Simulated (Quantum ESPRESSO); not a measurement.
A run of Quantum ESPRESSO 7.5:

Contents of pw.in:

```
&CONTROL
  calculation = 'scf'
  prefix = 'pwscf'
  outdir = './tmp'
  pseudo_dir = './pseudo'
  tprnfor = .true.
  tstress = .true.
  disk_io = 'nowf'
/
&SYSTEM
  ibrav = 0
  nat = 4
  ntyp = 4
  ecutwfc = 120
  nbnd = 30
  occupations = 'smearing'
  smearing = 'gaussian'
  degauss = 0.00367493
  nspin = 2
  starting_magnetization(1) = 0.2143
  starting_magnetization(2) = 0
  starting_magnetization(3) = -0.2143
  starting_magnetization(4) = -0
/
&ELECTRONS
  conv_thr = 1.6d-07
  electron_maxstep = 100
  mixing_beta = 0.7
  mixing_ndim = 20
/
ATOMIC_SPECIES
Cr1   51.9961 Cr.upf
N1    14.0070 N.upf
Cr2   51.9961 Cr.upf
N2    14.0070 N.upf
CELL_PARAMETERS angstrom
   0.0000000000    2.6064777300    2.6064777300
   2.6064777300    0.0000000000    2.6064777300
   2.6064777300    2.6064777300    0.0000000000
ATOMIC_POSITIONS crystal
Cr1    0.0000000000    0.0000000000    0.0000000000
N1     0.2500000000    0.2500000000    0.2500000000
Cr2    0.5000000000    0.5000000000    0.5000000000
N2     0.7500000000    0.7500000000    0.7500000000
K_POINTS automatic
4 4 4 0 0 0
HUBBARD {ortho-atomic}
U Cr1-3d 3.0
U Cr2-3d 3.0
```

Potentials or basis: PseudoDojo 0.4.1 SR LDA stringent.

Command:

```console
$ OMP_NUM_THREADS=1 mpirun -n 2 pw.x -nk 2 -in pw.in > pw.out
```

Hardware: 2 MPI ranks on Arm Neoverse V2, with other jobs on the host.

Problem. Estimate the wall time of this run.

Solution. It took 27 s on 2 MPI ranks on Arm Neoverse V2, on a shared host, peak memory 0.36 GiB a rank. Counts: scf iterations 14, k pools 2, bands 30, k points 8, g dense 42615.
